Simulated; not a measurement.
## Two states of NiF$_{2}$

```
CELL_PARAMETERS angstrom
4.62464 0.00000 0.00000
0.00000 4.62464 0.00000
0.00000 0.00000 3.04002
ATOMIC_POSITIONS crystal
Ni 0.00000 0.00000 0.00000
Ni 0.50000 0.50000 0.50000
F 0.30400 0.30400 0.00000
F 0.69600 0.69600 0.00000
F 0.80400 0.19600 0.50000
F 0.19600 0.80400 0.50000
```

The numbers come from plane-wave PAW DFT: r2SCAN, 500 eV, 5×5×8 Γ-centred k points, fermi-dirac occupations (width 0.1 eV). Nothing was relaxed.

State A: Ni1 down, Ni2 up (collinear spin). State B: Ni1 down, Ni2 down (collinear spin).

Task: Which state is lower, and how do they differ?

Result: State A is lower by 11.3 meV an atom at zero smearing.

| state | free energy (meV/atom) | largest moment in a small sphere (μB) | net moment (μB/cell) | gap on mesh (eV) | pressure (GPa) | largest force (eV/Å) |
| --- | --- | --- | --- | --- | --- | --- |
| A | 0.0 | 1.70 | 0.00 | 3.08 | 2.6 | 0.14 |
| B | 11.3 | 1.73 | 4.00 | 2.49 | 3.0 | 0.10 |

Origin: a known structure type with other elements, at an estimated volume, so it need not be a known compound. Caveats: gaps of Fe, Co and Ni magnets come out low on these datasets; an odd or shifted mesh can miss the band edges, so this level's true gap may be smaller.

Timing: of two timed runs behind this (inputs of 6 atoms), the shorter took 90 s of wall time and the longer 1.9 min, on one thread (processor not recorded). The program was a development build.
